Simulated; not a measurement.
Level of theory: DFT PBE, scalar-relativistic, plane waves, PAW. All cells share a 420 eV cutoff and Γ-centred k meshes spaced at most about 0.3 Å⁻¹ (2π included). No spin polarisation.

Temperature and zero-point effects are left out.

Compare these two cells of TiSn2O6, each relaxed at this level.

A.

```yaml
crystal:
  lattice:
    - [7.47696, -1.57848, 0.00000]
    - [7.47696, 1.57848, 0.00000]
    - [-0.26822, 0.00000, 4.82293]
  atoms:
    - { symbol: Ti, position: [0.93812, 0.06188, 0.50000] }
    - { symbol: Sn, position: [0.35106, 0.33729, 0.97787] }
    - { symbol: Sn, position: [0.66271, 0.64894, 0.02213] }
    - { symbol: O, position: [0.44976, 0.43093, 0.67817] }
    - { symbol: O, position: [0.78164, 0.76643, 0.78652] }
    - { symbol: O, position: [0.09993, 0.08598, 0.80441] }
    - { symbol: O, position: [0.91402, 0.90007, 0.19559] }
    - { symbol: O, position: [0.23357, 0.21836, 0.21348] }
    - { symbol: O, position: [0.56907, 0.55024, 0.32183] }
```

B.

```yaml
crystal:
  lattice:
    - [7.46931, -1.56792, 0.00000]
    - [7.46931, 1.56792, 0.00000]
    - [-0.23124, 0.00000, 4.82192]
  atoms:
    - { symbol: Ti, position: [0.00000, 0.00000, 0.50000] }
    - { symbol: Sn, position: [0.34446, 0.34446, 0.97509] }
    - { symbol: Sn, position: [0.65554, 0.65554, 0.02491] }
    - { symbol: O, position: [0.44115, 0.44115, 0.67429] }
    - { symbol: O, position: [0.77395, 0.77395, 0.78507] }
    - { symbol: O, position: [0.09271, 0.09271, 0.80623] }
    - { symbol: O, position: [0.90729, 0.90729, 0.19377] }
    - { symbol: O, position: [0.22605, 0.22605, 0.21493] }
    - { symbol: O, position: [0.55885, 0.55885, 0.32571] }
```

Problem. Which form is favoured at zero pressure, and by what margin per atom?

Solution. A is lower, by 4 meV/atom. The two are nearly one structure: a small distortion parts them. A has space group C2 (No. 5), 12.6 Å³/atom and a gap of 2.19 eV on its mesh; B has space group C2/m (No. 12), 12.5 Å³/atom and a gap of 1.89 eV. Counting O atoms around Sn and Ti (those within 1.25 times the shortest such distance or 1.15 times the sum of covalent radii, 1.27 where that leaves under three; a plus sign parts nearer from farther groups), A has Ti 4+2, Sn 6 and B has Ti 6, Sn 6. Origin: A, invented, then shaken at random and relaxed again; B, invented.

Kohn–Sham gaps at this level usually fall short of measured ones. Cells relaxed within their symmetry can be saddle points.
